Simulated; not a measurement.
A trial form of Si

All numbers below come from DFT PBE, scalar-relativistic, plane waves, PAW. Cutoff 420 eV, Gaussian smearing, Γ-centred meshes. Cell and atoms relax first on a coarse mesh and then on a converged one. In between, the cell is made exact in the group found at 0.06 Å. The steps can't lower the symmetry of their start. No spin polarisation.

The guess for Si is a distorted database cell: Si type (Fd-3m) distorted into a subgroup (R-3m, No. 166) (cell multiple 2; largest shift (Å) 0.29).

```
Si
1.0
     1.96779    1.13610    2.97990
    -1.96779    1.13610    2.97990
     0.00000   -2.27220    2.97990
Si
2
Cartesian
  0.0000 0.0000 5.3117
  0.0000 0.0000 3.6280
```

Energies count from the standard state of Si at the same level.

Q: Where does the relaxation end?

A: The symmetry goes from R-3m (No. 166) to Fd-3m (No. 227). The end has the diamond type. The volume per atom grows by 2.4 %, from 20.0 to 20.5 Å³. The shortest distance goes from 1.68 Å (Si–Si) to 2.37 Å (Si–Si). The energy falls by about 2.8 eV/atom (the start's value is from the coarse mesh). The end is written in a standard setting, so origin, axes and order of atoms can differ from the start's. Conventional cell: a = 5.471 Å. Around Si lie 4 Si at 2.37 Å.

```cif
data_structure
_symmetry_space_group_name_H-M 'Fd-3m:1'
_symmetry_Int_Tables_number 227
_cell_length_a 5.4707
_cell_length_b 5.4707
_cell_length_c 5.4707
_cell_angle_alpha 90.000
_cell_angle_beta 90.000
_cell_angle_gamma 90.000
_cell_volume 163.73
loop_
_atom_site_label
_atom_site_type_symbol
_atom_site_symmetry_multiplicity
_atom_site_Wyckoff_symbol
_atom_site_fract_x
_atom_site_fract_y
_atom_site_fract_z
_atom_site_occupancy
Si1 Si 8 a 0.25000 0.25000 0.25000 1
```

Q: How does it come out in energy, and is it a metal?

A: The energy over the standard state is +0.001 eV/atom and the gap on the 8×8×8 mesh of the 2-atom cell is 0.65 eV.

It is level with the standard state within the noise.

The last run used Gaussian smearing of 0.02 eV. Kohn–Sham gaps at this level usually fall short of measured ones. Symmetry constrained the relaxation, so the result can be a saddle point. In all, the 3 runs took 7.4 s on 1 thread of Intel(R) Xeon(R) Platinum 8488C (Sapphire Rapids), with other jobs on the host.
